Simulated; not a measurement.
# TeSO4: reading a single point

```yaml
crystal:
  lattice:
    - [9.52610, 0.00000, 0.00000]
    - [0.00000, 7.36158, 0.00000]
    - [-0.58176, 0.00000, 5.18651]
  atoms:
    - { symbol: S, position: [0.32000, 0.25000, 0.98000] }
    - { symbol: S, position: [0.68000, 0.75000, 0.02000] }
    - { symbol: O, position: [0.38000, 0.25000, 0.71000] }
    - { symbol: O, position: [0.62000, 0.75000, 0.29000] }
    - { symbol: Te, position: [0.00000, 0.00000, 0.00000] }
    - { symbol: Te, position: [0.00000, 0.50000, 0.00000] }
    - { symbol: O, position: [0.15000, 0.25000, 0.92000] }
    - { symbol: O, position: [0.85000, 0.75000, 0.08000] }
    - { symbol: O, position: [0.38000, 0.07000, 0.12000] }
    - { symbol: O, position: [0.62000, 0.57000, 0.88000] }
    - { symbol: O, position: [0.62000, 0.93000, 0.88000] }
    - { symbol: O, position: [0.38000, 0.43000, 0.12000] }
```

Level: PBE, no spin polarisation; 420 eV; 4×5×7 Γ-centred mesh; gaussian occupations (width 0.2892 eV); the program, fixed geometry.

- Formation energy: -0.32 eV an atom against the elements' usual phases (free molecules for gases, crystals otherwise, with no correction for O₂ or N₂), so it is bound against them; other compounds may still compete. Relaxing would lower it.
- Stress: The pressure is -7.5 GPa (compression positive), so with the atoms held at these fractions the cell would first shrink; the forces are large, so a full relaxation may end otherwise. The principal stresses -11.1, -6.0, -5.3 GPa differ, so its shape would change too.
- Forces: The largest is on S1 (and as large on other atoms): 6.42 eV/Å, components (6.42, 0.00, -0.01). It makes 62° with the line to a nearest neighbour, O3 at 1.58 Å.
- Electronic structure: It is a metal on this mesh, though the bands barely overlap, with about 16 states/eV a cell as the mean within 0.25 eV of the Fermi level, mostly O p (61 %) and Te p (39 %).

Origin: a known structure type with other elements, at an estimated volume, so it need not be a known compound. Caveats: the exchange-correlation potential is rough where the density is thin; many states at the Fermi level without spin polarisation, so a magnetic state may lie lower; atoms or cell far from equilibrium; wide smearing.

Time and hardware: the run behind this (12 atoms in its input) needed 98 s of wall time on one thread (processor not recorded). The program was a development build.
